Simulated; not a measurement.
InAs (wurtzite), relaxed with r2SCAN. Space group P6_3mc (No. 186), hexagonal; a = 4.312 Å, c = 7.079 Å in the conventional setting, 28.50 Å³ an atom. Around In lie 4 As at 2.64–2.65 Å; around As lie 4 In at 2.64–2.65 Å.

The axes x, y and z are those of this cell:
```yaml
crystal:
  lattice:
    - [4.31206, 0.00000, 0.00000]
    - [-2.15603, 3.73435, 0.00000]
    - [0.00000, 0.00000, 7.07917]
  atoms:
    - { symbol: In, position: [0.33333, 0.66667, 0.00023] }
    - { symbol: In, position: [0.66667, 0.33333, 0.50023] }
    - { symbol: As, position: [0.33333, 0.66667, 0.37477] }
    - { symbol: As, position: [0.66667, 0.33333, 0.87477] }
```

Unstrained: With HSE06 the gap is 0.398 eV and direct, at Γ. Meshes: HSE06 6×6×4. Strains are changes of length per length. After each strain the atoms were relaxed again with r2SCAN within the symmetry that the strain leaves, so tilts or polar shifts that break it weren't tested; points keep the names that they have in the unstrained zone. All values are calculated for a non-magnetic cell, which may be hypothetical.

Task: Estimate what uniaxial +1.0 % along z, other directions held does to the gap.

Result: HSE06: the gap goes from 0.398 to 0.310 eV (-0.088 eV); with HSE06 the top three valence levels at Γ, grouped 2+1 from the top over 117 meV, become 2+1 over 180 meV.

Task: Estimate what uniaxial -1.0 % along z, other directions held does to the gap.

Result: HSE06: the gap goes from 0.398 to 0.486 eV (+0.088 eV); with HSE06 the top three valence levels at Γ, grouped 2+1 from the top over 117 meV, become 2+1 over 56 meV.

Task: Estimate what uniaxial +4.0 % along z, other directions held does to the gap.

Result: HSE06: the gap goes from 0.398 to 0.054 eV (-0.344 eV); so small a gap is at the limit of these settings; with HSE06 the top three valence levels at Γ, grouped 2+1 from the top over 117 meV, become 2+1 over 381 meV.

Task: Apply uniaxial -3.0 % along z, other directions held. How far does the gap move, against the unstrained cell?

Result: HSE06: the gap goes from 0.398 to 0.593 eV (+0.195 eV); with HSE06 the top three valence levels at Γ, grouped 2+1 from the top over 117 meV, become 1+2 over 65 meV.

Task: Estimate what uniaxial -4.0 % along z, other directions held does to the gap.

Result: HSE06: the gap goes from 0.398 to 0.617 eV (+0.219 eV); with HSE06 the top three valence levels at Γ, grouped 2+1 from the top over 117 meV, become 1+2 over 125 meV.

Task: Apply uniaxial -2.0 % along z, other directions held. How far does the gap move, against the unstrained cell?

Result: HSE06: the gap goes from 0.398 to 0.567 eV (+0.169 eV); least and direct gap lie within 0.04 eV, so its kind isn't settled; with HSE06 the top three valence levels at Γ, grouped 2+1 from the top over 117 meV, become 1+2 over 5 meV.

Task: Apply uniaxial +2.0 % along z, other directions held. How far does the gap move, against the unstrained cell?

Result: HSE06: the gap goes from 0.398 to 0.223 eV (-0.175 eV); with HSE06 the top three valence levels at Γ, grouped 2+1 from the top over 117 meV, become 2+1 over 246 meV.

Task: Estimate what uniaxial +3.0 % along z, other directions held does to the gap.

Result: HSE06: the gap goes from 0.398 to 0.138 eV (-0.260 eV); so small a gap is at the limit of these settings; with HSE06 the top three valence levels at Γ, grouped 2+1 from the top over 117 meV, become 2+1 over 312 meV.

No spin-orbit coupling is included; it can move band edges with weight on the heavy atoms by tenths of an eV.

Gaps or overlaps of about a tenth of an eV are at the limit of these meshes: between the points read a gap can be smaller or closed.

The meshes of the hybrids are coarse, so their gaps aren't converged to the digits shown.

The splittings at Γ are without spin-orbit coupling, which regroups them where it is of like size or larger.

Run times: 9 timed runs behind this (HSE06 single point; inputs of 4 atoms) needed 61 to 73 s of wall time each (median 68 s), on one NVIDIA H100 GPU, with 2 threads of AMD EPYC 7R13 (Zen 3). The hosts were shared with other jobs. The program was a development build.
